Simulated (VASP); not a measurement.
# CoSi (P-6m2) in VASP: further runs

One crystal, CoSi, is run at these levels: PBE; tasks: relaxation of cell and atoms.

Everything below comes from runs of VASP 6.6.1. Logs are shortened: lines on timing, memory, paths and dates and some standing lists are left out, and cuts for length are marked.

**1. The crystal as given**

The structure is hexagonal, space group P-6m2 (No. 187). Conventional cell: a = 2.631 Å, b = 2.631 Å, c = 4.181 Å, α = 90.00°, β = 90.00°, γ = 120.00°. Co (site symmetry -6m2) has 6 Si at 2.58 Å and 6 Co at 2.63 Å as nearest neighbours. Si (site symmetry -6m2) is surrounded by 6 Co at 2.58 Å and 6 Si at 2.63 Å.

The cell was built by a generator and needn't be a form met in nature.

**2. Relaxation of cell and atoms, PBE, collinear spin, ferromagnetic start**

Input file INCAR:

```
ALGO = Fast ; EDIFF = 1E-4
EDIFFG = -0.08 ; ENCUT = 520
GGA = PE ; IBRION = 2
ISIF = 3 ; ISMEAR = 0
ISPIN = 2 ; LASPH = True
LCHARG = False ; LMAXMIX = 4
LORBIT = 11 ; LREAL = False
LWAVE = False ; MAGMOM = 2 0
NELM = 60 ; NSW = 24
PREC = Normal ; SIGMA = 0.15
```

Input file KPOINTS:

```
k-points
0
Gamma
  9 9 5
```

Input file POSCAR:

```
CoSi
1.0
    2.6307094300      0.0000000000      0.0000000000
   -1.3153547100      2.2782611900      0.0000000000
    0.0000000000      0.0000000000      4.1814136400
Co Si
1 1
Direct
    0.0000000000      0.0000000000      0.0000000000
    0.3333333300      0.6666666700      0.5000000000
```

Potentials or basis: VASP PAW PBE potentials, release 64 (Co, Si).

Command:

```bash
$ cat potpaw_PBE.64/Co/POTCAR potpaw_PBE.64/Si/POTCAR > POTCAR
$ mpirun -np 1 vasp_std > vasp.out
```

OUTCAR:

```text
EDIFF = 1E-4
   EDIFFG = -0.08
   ENCUT = 520
   GGA = PE
   IBRION = 2
   ISIF = 3
   ISMEAR = 0
   ISPIN = 2
   LASPH = True
   LORBIT = 11
   LREAL = False
   NELM = 60
   NSW = 24
   PREC = Normal

 ion  position               nearest neighbor table
   1  0.000  0.000  0.000-   2 2.58   2 2.58   2 2.58   2 2.58   2 2.58   2 2.58
   2  0.333  0.667  0.500-   1 2.58   1 2.58   1 2.58   1 2.58   1 2.58   1 2.58

  LATTYP: Found a hexagonal cell.
 ALAT       =     2.6307094300
 C/A-ratio  =     1.5894623680

  Lattice vectors:

 A1 = (   2.6307094300,   0.0000000000,   0.0000000000)
 A2 = (  -1.3153547100,   2.2782611900,   0.0000000000)
 A3 = (   0.0000000000,   0.0000000000,   4.1814136400)

Analysis of symmetry for initial positions (statically):
=====================================================================
 Subroutine PRICEL returns:
 Original cell was already a primitive cell.

 Routine SETGRP: Setting up the symmetry group for a
 hexagonal supercell.

 Subroutine GETGRP returns: Found 12 space group operations
 (whereof 12 operations were pure point group operations)
 out of a pool of 24 trial point group operations.

The static configuration has the point symmetry D_3h.

Analysis of symmetry for dynamics (positions and initial velocities):
=====================================================================
 Subroutine PRICEL returns:
 Original cell was already a primitive cell.

 Routine SETGRP: Setting up the symmetry group for a
 hexagonal supercell.

 Subroutine GETGRP returns: Found 12 space group operations
 (whereof 12 operations were pure point group operations)
 out of a pool of 24 trial point group operations.

The dynamic configuration has the point symmetry D_3h.

Analysis of structural, dynamic, and magnetic symmetry:
=====================================================================
 Subroutine PRICEL returns:
 Original cell was already a primitive cell.

 Routine SETGRP: Setting up the symmetry group for a
 hexagonal supercell.

 Subroutine GETGRP returns: Found 12 space group operations
 (whereof 12 operations were pure point group operations)
 out of a pool of 24 trial point group operations.

The overall configuration has the point symmetry D_3h.

 Subroutine INISYM returns: Found 12 space group operations
 (whereof 12 operations are pure point group operations),
 and found     1 'primitive' translations

----------------------------------------------------------------------------------------

                                     Primitive cell

  volume of cell :      25.0611

  direct lattice vectors                    reciprocal lattice vectors
     2.630709430  0.000000000  0.000000000     0.380125600  0.219465617  0.000000000
    -1.315354710  2.278261190  0.000000000     0.000000000  0.438931236  0.000000000
     0.000000000  0.000000000  4.181413640     0.000000000  0.000000000  0.239153570

  length of vectors
     2.630709430  2.630709422  4.181413640     0.438931235  0.438931236  0.239153570

  position of ions in fractional coordinates (direct lattice)
     0.000000000  0.000000000  0.000000000
     0.333333330  0.666666670  0.500000000

  ion indices of the primitive-cell ions
   primitive index   ion index
                 1           1
                 2           2

----------------------------------------------------------------------------------------

 KPOINTS: k-points

Automatic generation of k-mesh.
 Grid dimensions read from file:
 generate k-points for:    9    9    5

 Generating k-lattice:

  Cartesian coordinates                     Fractional coordinates (reciprocal lattice)
     0.042236178  0.024385069  0.000000000     0.111111111  0.000000000  0.000000000
     0.000000000  0.048770137  0.000000000     0.000000000  0.111111111  0.000000000
     0.000000000  0.000000000  0.047830714     0.000000000  0.000000000  0.200000000

  Length of vectors
     0.048770137  0.048770137  0.047830714

  Shift w.r.t. Gamma in fractional coordinates (k-lattice)
     0.000000000  0.000000000  0.000000000

 Subroutine IBZKPT returns following result:
 ===========================================

 Found     36 irreducible k-points:

 Following reciprocal coordinates:
            Coordinates               Weight
  0.000000  0.000000  0.000000      1.000000
  0.111111  0.000000  0.000000      6.000000
  0.222222  0.000000  0.000000      6.000000
  0.333333 -0.000000  0.000000      6.000000
  0.444444  0.000000  0.000000      6.000000
  0.111111  0.111111  0.000000      6.000000
[... 16 lines left out ...]
  0.333333  0.222222  0.200000     24.000000
  0.333333  0.333333  0.200000      4.000000
 [... further k-points ...]
   k-points           NKPTS =     36   k-points in BZ     NKDIM =     36   number of bands    NBANDS=     11
   number of dos      NEDOS =    301   number of ions     NIONS =      2
   total plane-waves  NPLWV =   6144
   dimension x,y,z NGX =    16 NGY =   16 NGZ =   24
   dimension x,y,z NGXF=    32 NGYF=   32 NGZF=   48
   ions per type =               1   1
   NGX,Y,Z   is equivalent  to a cutoff of  10.11, 10.11,  9.54 a.u.
   NGXF,Y,Z  is equivalent  to a cutoff of  20.22, 20.22, 19.08 a.u.
 SYSTEM =  unknown system
   PREC   = normal    normal or accurate (medium, high low for compatibility)
   ISTART =      0    job   : 0-new  1-cont  2-samecut
   ICHARG =      2    charge: 1-file 2-atom 10-const
   ISPIN  =      2    spin polarized calculation?
   LNONCOLLINEAR =      F non collinear calculations
   LSORBIT =      F    spin-orbit coupling
   LASPH  =      T    aspherical Exc in radial PAW
   ENCUT  =  520.0 eV  38.22 Ry    6.18 a.u.   4.89  4.89  7.77*2*pi/ulx,y,z
   NELM   =     60;   NELMIN=  2; NELMDL= -5     # of ELM steps
   EDIFF  = 0.1E-03   stopping-criterion for ELM
   LREAL  =      F    real-space projection
   EDIFFG = -.8E-01   stopping-criterion for IOM
   NSW    =     24    number of steps for IOM
   IBRION =      2    ionic relax: 0-MD 1-quasi-New 2-CG
   NFREE  =      1    steps in history (QN), initial steepest desc. (CG)
   ISIF   =      3    stress and relaxation
   ISYM   =      2    0-nonsym 1-usesym 2-fastsym
   POTIM  = 0.5000    time-step for ionic-motion
   TEBEG  =    0.0;   TEEND  =   0.0 temperature during run
   PSTRESS=    0.0 pullay stress
   NELECT =      13.0000    total number of electrons
   NUPDOWN=      -1.0000    fix difference up-down
   EMIN   =  10.00;   EMAX   =-10.00  energy-range for DOS
   EFERMI =   0.00;   METHOD = LEGACY
   ISMEAR =     0;   SIGMA  =   0.15  broadening in eV -4-tet -1-fermi 0-gaus
   EFERMI_NEDOS =   21; number of points for ismear=-14 and -15
   IALGO  =     68    algorithm
   IMIX   =      4    mixing-type and parameters
     AMIX     =   0.40;   BMIX     =  1.00
     AMIX_MAG =   1.60;   BMIX_MAG =  1.00
  volume/ion in A,a.u.               =      12.53        84.56
  Fermi-wavevector in a.u.,A,eV,Ry     =   1.315395  2.485736 23.541662  1.730263
  Thomas-Fermi vector in A             =   2.445580
   LORBIT       =     11    0 simple, 1 ext, 2 COOP (PROOUT), +10 PAW based schemes
   GGA     = PE    functional components
   LHFCALC =     F    Hartree Fock is set to
   AEXX    =    0.0000 exact exchange contribution
   IVDW    =     0    specifies the selected vdW correction
   LEPSILON=     F    determine dielectric tensor
   LRPA    =     F    only Hartree local field effects (RPA)
 conjugate gradient relaxation of ions
 spin polarized calculation
 RMM-DIIS sequential band-by-band and
 Gauss-broadening in eV      SIGMA  =   0.15
  energy-cutoff  :      520.00
  volume of cell :       25.06
 maximum number of plane-waves:       699
   NGX =  9   NGY =  9   NGZ = 15

--------------------------------------- Ionic step        1  -------------------------------------------

 number of electron      12.9999982 magnetization       0.8355121

 Free energy of the ion-electron system (eV)
  ---------------------------------------------------
  ext. energy  EPLUGINS =         0.00000000
  ---------------------------------------------------
  free energy    TOTEN  =       -12.56768060 eV

  energy without entropy =      -12.54998235  energy(sigma->0) =      -12.55883147

------------------------ aborting loop because EDIFF is reached ----------------------------------------

  FORCE on cell =-STRESS in cart. coord.  units (eV):
  Direction    XX          YY          ZZ          XY          YZ          ZX
  --------------------------------------------------------------------------------------
  -------------------------------------------------------------------------------------
  Total       -0.5504745     -0.5504745     -6.5011433     -0.0000000      0.0000000      0.0000000
  in kB      -35.1923471    -35.1923469   -415.6241687     -0.0000001      0.0000000      0.0000000
  external PRESSURE =    -162.0029542 kB  Pullay stress =       0.0000000 kB
[... 201 lines left out ...]
  energy  without entropy=      -13.1698250942  energy(sigma->0) =      -13.18002932

--------------------------------------- Ionic step        7  -------------------------------------------

 number of electron      13.0000017 magnetization       0.0433661

 Free energy of the ion-electron system (eV)
  ---------------------------------------------------
  ext. energy  EPLUGINS =         0.00000000
  ---------------------------------------------------
  free energy    TOTEN  =       -13.19587423 eV

  energy without entropy =      -13.17100134  energy(sigma->0) =      -13.18343778

 E-fermi :  11.6325     XC(G=0): -12.6232

 val. band max:       11.6095768002   @ k =   0.3333  -0.0000   0.2000
 cond. band min:      11.6374717262   @ k =   0.2222   0.1111   0.2000
 fundamental gap:      0.0278949260
 Fermi energy:        11.6325113269

 spin component 1

 k-point     1 :       0.0000    0.0000    0.0000
  band No.  band energies     occupation
      1      -2.0061      1.00000
      2       7.6513      1.00000
      3       9.4095      1.00000
      4       9.8549      1.00000
      5       9.8549      1.00000
      6      10.3833      1.00000
      7      10.3833      1.00000
      8      15.8855      0.00000
      9      20.8342      0.00000
     10      20.8343      0.00000
     11      22.8687      0.00000
[... 309 lines left out ...]
 k-point    24 :       0.3333    0.3333    0.2000
  band No.  band energies     occupation
      1       5.2591      1.00000
      2       6.1761      1.00000
      3       6.4107      1.00000
      4       8.1339      1.00000
      5       9.1798      1.00000
      6      11.5699      0.72241
      7      11.6651      0.37942
      8      11.9131      0.00408
      9      16.4088      0.00000
     10      17.1214      0.00000
     11      18.1299      0.00000

 [... further k-points ...]

 spin component 2

 k-point     1 :       0.0000    0.0000    0.0000
  band No.  band energies     occupation
      1      -2.0025      1.00000
      2       7.6867      1.00000
      3       9.4128      1.00000
      4       9.8938      1.00000
      5       9.8938      1.00000
      6      10.4121      1.00000
      7      10.4121      1.00000
      8      15.9129      0.00000
      9      20.8402      0.00000
     10      20.8402      0.00000
     11      22.8746      0.00000
[... 351 lines left out ...]
  FREE ENERGIE OF THE ION-ELECTRON SYSTEM (eV)
  ---------------------------------------------------
  free  energy   TOTEN  =       -13.1958742285 eV

  energy  without entropy=      -13.1710013358  energy(sigma->0) =      -13.18343778

 reached required accuracy - stopping structural energy minimisation

 total charge

# of ion       s       p       d       tot
------------------------------------------
    1        0.427   0.562   7.544   8.533
    2        0.752   0.867   0.000   1.619
--------------------------------------------------
tot          1.179   1.429   7.544  10.152

 magnetization (x)

# of ion       s       p       d       tot
------------------------------------------
    1        0.000   0.001   0.040   0.042
    2        0.000   0.001   0.000   0.001
--------------------------------------------------
tot          0.000   0.002   0.040   0.043
```

Run time: 32 s. Hardware: 1 thread of Intel Xeon Platinum 8559C (Emerald Rapids), shared host; peak memory 0.14 GiB.

What came out:

* Free energy: -13.1959 eV
* Relaxed volume: 11.38 Å³/atom
* Relaxed cell: a = 2.752 Å, b = 2.752 Å, c = 3.470 Å, α = 90.00°, β = 90.00°, γ = 120.00°
* Space group after relaxing (to 0.05 Å): P-6m2 (No. 187)
* Energy gained by relaxing: 314.1 meV/atom
* Ionic steps: 7
* Pressure after relaxing: 0.8 GPa
* Band gap on the k mesh: none (metal or under the smearing width)
* Net moment: 0.04 μB per cell
* Site moments: Co +0.04; Si +0.00 μB
* Valence electrons inside the program's atomic spheres: Co 8.53; Si 1.62

Stress tensor (GPa, compression positive):
```
0.84 0.00 0.00
0.00 0.84 0.00
0.00 0.00 0.66
```

Step by step:
```
step  energy change (eV)  largest force (eV/Å)  pressure (GPa)  volume (Å³)
   1              0.0000                0.0000          -16.20        25.06
   2             -0.4851                0.0000           20.00        20.57
   3             -0.5281                0.0000            9.00        21.34
   4             -0.6247                0.0000            2.66        22.41
   5             -0.6281                0.0000            1.35        22.65
   6             -0.6226                0.0000           -2.32        23.11
   7             -0.6282                0.0000            0.78        22.76
```

Final structure:
```
CELL_PARAMETERS angstrom
2.75188 0.00000 0.00000
-1.37594 2.38320 0.00000
0.00000 0.00000 3.47006
ATOMIC_POSITIONS crystal
Co 0.00000 0.00000 0.00000
Si 0.33333 0.66667 0.50000
```

Caveat: the starting moments collapsed, and a magnetic state may lie lower; the relaxation stopped at a loose force limit of 0.08 eV/Å, so its end isn't a converged minimum.

(Continued in part 2 of 2.)
